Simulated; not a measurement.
# GeI2: a two-dimensional sheet

It was reached by relaxing an invented guess, and it needn't be the stable form of this composition.

All numbers below come from an electronic-structure code, DFT PBE, scalar-relativistic, plane waves, PAW. Plane waves to 420 eV, a k mesh through Γ of 6×6×1 on the computed 3-atom cell and Gaussian smearing (0.02 eV); no spin polarisation.

The sheet is periodic along a and b; c holds vacuum.

```xyz
3
Lattice="4.2999 0.0000 0.0000 -2.1499 3.7238 0.0000 0.0000 0.0000 30.5900" Properties=species:S:1:pos:R:3 pbc="T T F"
Ge    0.0000    0.0000    9.0000
I     2.1499    1.2413   10.7440
I     0.0000    2.4825    7.2560
```

The zero of energy is the elements' standard structures at the same level; no fitted shifts are applied.

* Layer group: p-3m1 (No. 72)
* In-plane cell: a = 4.300 Å, b = 4.300 Å, γ = 120.0°
* Area per atom: 5.34 Å²
* Thickness between the outermost nuclei: 3.49 Å
* Formation energy: −0.345 eV/atom
* Band gap over mesh and path: 2.10 eV
* Löwdin character of the top 1 eV of the valence band: I 5p 89 %, Ge 4s 9 %
* Löwdin character of the lowest 1 eV of the conduction band: Ge 4p 70 %, I 5p 22 %, unprojected 4 %
* Bader charges (e): Ge1 0.73, I2 -0.37, I3 -0.37

Levels along Γ–M–K–Γ, in eV from a zero inside the gap, sorted by energy at each point. Points in fractions of the primitive reciprocal vectors: Γ (0.000 0.000 0.000), M (0.500 0.000 0.000), K (0.333 0.333 0.000).
```
point  k (1/Å, with 2π)  band 21  band 22  band 23  band 24  band 25  band 26  band 27
    Γ             0.000    -2.06    -1.83    -1.83    -1.59     1.06     1.71     1.71
    -             0.422    -2.79    -2.28    -1.81    -1.24     1.69     2.25     2.61
    M             0.844    -3.22    -2.27    -1.99    -1.90     1.91     2.56     2.85
    -             1.087    -3.46    -2.30    -2.24    -1.42     2.40     2.53     2.84
    K             1.331    -3.89    -2.30    -2.30    -1.28     2.60     2.60     3.02
    -             1.818    -2.73    -2.33    -2.04    -1.10     1.93     2.42     2.56
    Γ             2.305    -2.06    -1.83    -1.83    -1.59     1.06     1.71     1.71
```

The last run used a 6×6×1 mesh for its 3-atom cell and Gaussian smearing of 0.02 eV. These runs have no spin–orbit coupling, which can matter for I. Kohn–Sham gaps at this level usually fall short of measured ones. The missing spin–orbit coupling can work the other way here. The reference form of I is held partly by dispersion forces, which this level lacks.

Time and hardware: one of the runs behind this, the PBE single point (3 atoms in its input), took 49 s (wall time) on one thread of Arm Neoverse V2, with a peak memory of 0.71 GiB. The command was `dft run input.yaml --threads 1 --pin off --max-ram 3072MiB --backend cpu --events-out ev --progress --plain --runs-dir out`. The host was shared with other jobs. The program was a development build.
